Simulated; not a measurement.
**Notes on YB2**

```
Y B
1.0
     3.32037    0.00000    0.00000
    -1.66019    2.87553    0.00000
     0.00000    0.00000    3.58600
Y B
1 2
Direct
  0.00000 0.00000 0.00000
  0.33330 0.66670 0.50000
  0.66660 0.33330 0.50000
```

Level: r2SCAN, no spin polarisation; 500 eV; 9×9×7 Γ-centred mesh; cold occupations (width 0.0191 eV); the program, fixed geometry.

Stress: The pressure is 12.5 GPa (compression positive), so with the atoms held at these fractions the cell would first expand. The principal stresses 4.5, 4.5, 28.5 GPa differ, so its shape would change too.
At the Fermi level: It is a metal, with about 0.82 states/eV a cell as the mean within 0.25 eV of the Fermi level, mostly Y d (60 %) and B p (36 %).
Charges: Bader charges in e: Y +1.65, B -0.82. In the mean Y gives up most and B takes most.

Origin: a known structure type with other elements, at an estimated volume, so it need not be a known compound.

Cost: the run behind this (3 atoms in its input) needed 18 s of wall time on one thread (processor not recorded). The program was a development build.
